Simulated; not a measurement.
Polymorphs of Si₄IrPt₂

Method: DFT PBE, scalar-relativistic, plane waves, PAW. All cells share a 420 eV cutoff and Γ-centred k meshes spaced at most about 0.3 Å⁻¹ (about 0.25 or finer for metals, 2π included). No spin polarisation.

Formation energies are uncorrected and refer to the elements' standard structures at the same level.

Temperature and zero-point effects are left out. Only the structures computed here compete, so a lower one can exist. These runs have no spin–orbit coupling, which can matter for Ir and Pt.

Invented guesses were relaxed alike, and ends that match in structure were merged. ΔE counts from the first row. Coordination counts Si atoms around Ir and Pt (those within 1.25 times the shortest such distance or 1.15 times the sum of covalent radii, 1.27 where that leaves under three). The ends were matched against large subsets of the Crystallography Open Database and the Materials Project, so a missing match doesn't prove that a structure is unreported.

| # | reached from | type and space group | atoms | Å³/atom | coordination | ΔE (meV/atom) | gap on mesh (eV) | in databases |
| --- | --- | --- | --- | --- | --- | --- | --- | --- |
| 1 | a cell proposed by chemical analogy | C2/m (No. 12) | 7 | 16.0 | Ir 6, Pt 6 | 0 | 0.00 | no match |
| 2 | random cell | P-6m2 (No. 187) | 7 | 16.9 | Ir 6, Pt 6 | 58 | 0.00 | no match |
| 3 | random cell | P4mm (No. 99) | 7 | 15.7 | Ir 6, Pt 6 | 191 | 0.00 | no match |

The lowest: Space group C2/m (No. 12), monoclinic, a = 11.919 Å, b = 3.649 Å, c = 5.162 Å, β = 94.6°. Si on its first site has 1 Ir at 2.41 Å and 4 Pt at 2.48–2.59 Å; Si on its second site has 1 Si at 2.36 Å, 2 Ir at 2.44 Å and 2 Pt at 2.57 Å; Ir is surrounded by 6 Si at 2.41–2.44 Å and 2 Pt at 2.76 Å; Pt is surrounded by 6 Si at 2.48–2.59 Å, 1 Ir at 2.76 Å and 2 Pt at 2.82 Å. Its energy over the elements is −0.49 eV/atom. Whether it is stable depends on the other phases of the system, which aren't compared here. An observed structure of this formula, if there is one, may be missing.

Space group C2/m (No. 12). a = 11.919 Å, b = 3.649 Å, c = 5.162 Å, α = 90.00°, β = 94.59°, γ = 90.00°
```
atom  site  symmetry       x       y       z
  Si    4i         m  0.1803  0.0000  0.8186
  Si    4i         m  0.4550  0.0000  0.6954
  Ir    2a       2/m  0.0000  0.0000  0.0000
  Pt    4i         m  0.1969  0.0000  0.3216
```

The second: Space group P-6m2 (No. 187), hexagonal, a = 3.620 Å, c = 10.410 Å. Si on its first site is surrounded by 3 Ir at 2.46 Å, 3 Pt at 2.58 Å and 2 Si at 2.59–2.73 Å; Si on its second site has 1 Si at 2.37 Å, 3 Pt at 2.42 Å and 1 Si at 2.73 Å; Ir is surrounded by 6 Si at 2.46 Å and 2 Pt at 2.80 Å; Pt has 3 Si at 2.42 Å, 3 Si at 2.58 Å and 1 Ir at 2.80 Å. Counting Si atoms around Ir and Pt, the first and the second both have Ir 6, Pt 6. The first and the second both hold Si–Si pairs. Cells relaxed within their symmetry can be saddle points.

Space group P-6m2 (No. 187). a = 3.620 Å, b = 3.620 Å, c = 10.410 Å, α = 90.00°, β = 90.00°, γ = 120.00°
```tsv
atom	site	symmetry	x	y	z
Si	2h	3m.	0.3333	0.6667	0.8758
Si	2h	3m.	0.3333	0.6667	0.3864
Ir	1e	-6m2	0.6667	0.3333	0.0000
Pt	2i	3m.	0.6667	0.3333	0.2687
```

Some structure types and database cells were kept out of the candidates from the start, so a known form may be missing.
